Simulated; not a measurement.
## From formation energies to a reaction energy: Mg3ZnO4

Method: DFT PBE, scalar-relativistic, plane waves, PAW. All cells share a 420 eV cutoff and Γ-centred k meshes spaced at most about 0.3 Å⁻¹ (2π included). No spin polarisation.

Energies over the elements count from the elements' standard structures at the same level (O₂ as a molecule), with no fitted energy shifts.

Temperature and zero-point effects are left out.

A trial structure of Mg3ZnO4 (reached from: Mg and Zn ordered on rock salt sites; relaxed: space group I4/mmm (No. 139), a = 4.271 Å, c = 8.560 Å) has a formation energy of -2.337 eV/atom. At its composition the lowest mixture among the elements and 18 reference phases computed alike (known compounds that weren't computed, and may change it: Mg21Zn25, Mg4Zn7) consists of these:

```
       phase             source  ΔE_f (eV/atom)
 MgO (Fm-3m)  Materials Project          -2.685
ZnO (P6_3mc)  Materials Project          -1.424
```

Question: Write the balanced decomposition and find its energy per atom, per formula unit and per mole of formula units.

Answer: Balancing Mg, Zn and O gives Mg3ZnO4 → 3 MgO + ZnO. The left side holds 8 atoms, and the products take 6/8 (MgO) and 2/8 (ZnO) of them. The mixture therefore lies at 6/8 × (-2.685) + 2/8 × (-1.424) = -2.370 eV/atom. The reaction energy is -2.370 − (-2.337) = -0.033 eV/atom. Times 8 atoms that is -0.264 eV per Mg3ZnO4, and times 96.485 it is -25 kJ per mole of Mg3ZnO4. Decomposition is downhill, so the trial structure is unstable against this mixture.
